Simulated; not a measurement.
# Sc: energy above lowest point and pressure against volume per atom

All results are calculated (development build). Equation of state of a cubic crystal from periodic Kohn-Sham density functional theory without spin; pressure corrected for the finite basis.

Cell of the first row (space group Im-3m, No. 229):
```
CELL_PARAMETERS angstrom
-1.80160 1.80160 1.80160
1.80160 -1.80160 1.80160
1.80160 1.80160 -1.80160
ATOMIC_POSITIONS crystal
Sc 0.00000 0.00000 0.00000
```

Settings of every row: formula Sc; structure type bcc; functional PBE; spin treatment none; k mesh 21x21x21; occupation method fermi-dirac; occupation width 0.061225619 eV; wave cutoff 610 eV; datasets hand-made PAW; density cutoff ratio 4.

Limits: a cubic model structure, not a phase known at ambient conditions; no spin polarisation, a magnetic state may lie lower; the SCF threshold is loose for a stress in some rows.

| row | volume per atom (Å³) | energy above lowest point (meV/atom) | pressure (GPa) |
| --- | --- | --- | --- |
| 1 | 23.391 | 16.17 | 3.623 |
| 2 | 23.889 | 6.99 | 2.312 |
| 3 | 24.387 | ? | ? |
| 4 | 24.884 | 0 | 0.002 |
| 5 | 25.382 | 1.59 | -1.014 |
| 6 | 25.88 | 6.22 | -1.948 |
| 7 | 26.377 | 13.61 | -2.804 |

Question: what energy above lowest point and pressure should row 3 give?

Worked fit of energy above lowest point. Take u = (V_r/V)^(2/3) − 1 with V_r = 25.133 Å³ an atom, which is twice the finite (Eulerian) strain; such expansions in the strain, on which the Birch-Murnaghan equation of state is built, carry the rest volume and the bulk modulus. The shown rows have u = 0.04905, 0.03442, 0.00666, -0.00655, -0.01934, -0.03169. Least squares give energy above lowest point = 0.401 − 121.17 × u + 9210.5 × u² − 3787 × u³ meV/atom; a parabola predicts inner rows, each left out in turn, worse (root mean square 0.076 against 0.0049 meV/atom). All shown rows lie on it to the printed digit. Its lowest point lies at u = 0.0066, or V = 24.89 Å³ an atom, and the curvature there gives the bulk modulus at fixed shape and fractions, B = (4/9)(1 + u)² E″(u)/V = 53 GPa. The withheld row has u = 0.02029, so the fit gives 0.401 − 121.17 × (0.02029) + 9210.5 × (0.02029)² − 3787 × (0.02029)³ = 1.70 meV/atom.

The calculation gave 1.7 meV/atom. The fit meets it to the printed digit.

Worked fit of pressure. Take u = (V_r/V)^(2/3) − 1 with V_r = 25.133 Å³ an atom, which is twice the finite (Eulerian) strain; such expansions in the strain, on which the Birch-Murnaghan equation of state is built, carry the rest volume and the bulk modulus. The shown rows have u = 0.04905, 0.03442, 0.00666, -0.00655, -0.01934, -0.03169. Least squares give pressure = −0.5167 + 76.966 × u + 151.49 × u² GPa; a straight line predicts inner rows, each left out in turn, worse (root mean square 0.095 against 0.00073 GPa). The rows lie off it by 0.000, 0.000, -0.001, 0.000, 0.001, 0.000. The pressure vanishes at u = 0.0066, or V = 24.89 Å³ an atom, and there the bulk modulus at fixed shape and fractions is B = −V dP/dV = (2/3)(1 + u) dP/du = 53 GPa. The withheld row has u = 0.02029, so the fit gives −0.5167 + 76.966 × (0.02029) + 151.49 × (0.02029)² = 1.107 GPa.

The calculation gave 1.108 GPa. The fit lies 0.001 GPa (0.016 % of the column's range) below it, one unit of the last digit.
